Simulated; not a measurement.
LaCuSb2, single run

Launch command:

```bash
dft run input.yaml --threads 1 --pin off --max-ram 2560MiB --backend cpu --events-out ev --progress --plain --runs-dir out
```

input.yaml:

```yaml
crystal:
  lattice:
    - [4.365045, 0.0, 0.0]
    - [0.0, 4.365045, 0.0]
    - [0.0, 0.0, 10.140558]
  atoms:
    - { symbol: La, position: [0.25, 0.25, 0.7448] }
    - { symbol: La, position: [0.75, 0.75, 0.2552] }
    - { symbol: Cu, position: [0.75, 0.25, 0.0] }
    - { symbol: Cu, position: [0.25, 0.75, 0.0] }
    - { symbol: Sb, position: [0.75, 0.25, 0.5] }
    - { symbol: Sb, position: [0.25, 0.75, 0.5] }
    - { symbol: Sb, position: [0.25, 0.25, 0.1645] }
    - { symbol: Sb, position: [0.75, 0.75, 0.8355] }
  symmetry: { tolerance: 0.0003 }
kpoints:
  mp_grid: { grid: [4, 4, 2], shift: [0.5, 0.5, 0.5] }
magnetization:
  spin_polarized: false
scf:
  occupations: { method: fermi_dirac }
hamiltonian:
  pseudopotentials: { kind: paw }
  xc: pbe
  dispersion: d4
basis:
  ecutwfc: 420
output:
  forces: true
  stress: true
  eigenvalues: true
```

Origin of the cell: a known structure type with other elements, at an estimated volume, so it need not be a known compound.

The smearing width isn't typed, so it takes its default of 0.1 eV.

Output (shortened):

```
SCF iter   1: F=—  HF=-51698.040349 eV  Δρ=3.04e-3  dr2=1.36e-2
SCF iter   2: F=—  HF=-51698.043699 eV  Δρ=1.52e-3  dr2=3.33e-3
SCF iter   3: F=—  HF=-51698.044656 eV  Δρ=8.17e-4  dr2=9.05e-4
SCF iter   4: F=—  HF=-51698.045001 eV  Δρ=3.69e-4  dr2=1.87e-4
SCF iter   5: F=—  HF=-51698.044978 eV  Δρ=7.95e-5  dr2=1.26e-5
SCF iter   6: F=—  HF=-51698.044988 eV  Δρ=2.39e-5  dr2=1.50e-6
SCF iter   7: F=—  HF=-51698.044988 eV  Δρ=8.60e-6  dr2=1.90e-7
SCF iter   8: F=-51698.044988 eV  HF=-51698.044988 eV  Δρ=2.86e-6  dr2=3.65e-8
SCF 1 converged in 8 iterations: F = -51698.044988 eV  dr2 = 3.65e-8
SCF converged after 8 iterations
Free energy (F): -51698.044988 eV
Harris-Foulkes:  -51698.044988 eV  (|F-HF|=3.06e-8)
Internal energy: -51697.912411 eV  (E = F + TS)
E sigma→0 (E₀):  -51697.978699 eV
Entropy (-TS):   -0.132577 eV (-16.572 meV/atom)
Fermi energy:    12.490385 eV
--- Per-component energies (eV) ---
  E_band       = -1418.098014
  E_kinetic    = 1819.844387
  E_local      = -19392.224644  (includes V_loc(G=0)·N_el)
  E_nonlocal   = 2434.135726
  E_hartree    = 8835.420091
  E_xc         = -1013.943920
  E_vxc        = -914.877853  (∫ρ·V_xc dr)
  E_paw        = -32475.268513  (= ΣΔE_a)
  E_vpaw       = -3035.825765  (= ΣTr[D̂ρ^β])
  E_aug_tail   = 0.000550  (compensation charges beyond the density's cutoff)
  E_ewald      = -11901.907592
  E_disp       = -3.968497  (pairwise vdW)
  E_smearing   = -0.132577  (= −TS)
  Σ components = -51698.044988   (vs F -51698.044988, Δ=0.00e0)
--- Forces (eV/Å), atoms counted from 1 ---
  atom   1  La     0.000000     0.000000     0.636882
  atom   2  La     0.000000     0.000000    -0.636882
  atom   3  Cu     0.000000     0.000000     0.000000
  atom   4  Cu     0.000000     0.000000    -0.000000
  atom   5  Sb     0.000000     0.000000    -0.000000
  atom   6  Sb     0.000000     0.000000     0.000000
  atom   7  Sb     0.000000     0.000000    -0.804375
  atom   8  Sb     0.000000     0.000000     0.804375
  max |Σ_I F_I| component: 1.11e-16 eV/Å
--- Stress (GPa, compression-positive) ---
       -0.982952       0.000000       0.000000
        0.000000      -0.982952       0.000000
        0.000000       0.000000       0.164906
  P = ⅓ Tr σ = -0.6003 GPa (-6.003 kbar)
```

Caveats: no moments, though an odd count or open d shells may carry them; no spin-orbit coupling, though heavy elements are present; the k mesh is coarse if the cell is a metal.

It ran for 5.8 s on 1 thread of Intel(R) Xeon(R) Platinum 8259CL CPU @ 2.50GHz (Skylake/Cascade Lake), with other jobs on the host, peak memory 0.61 GiB, from the program's own first density.
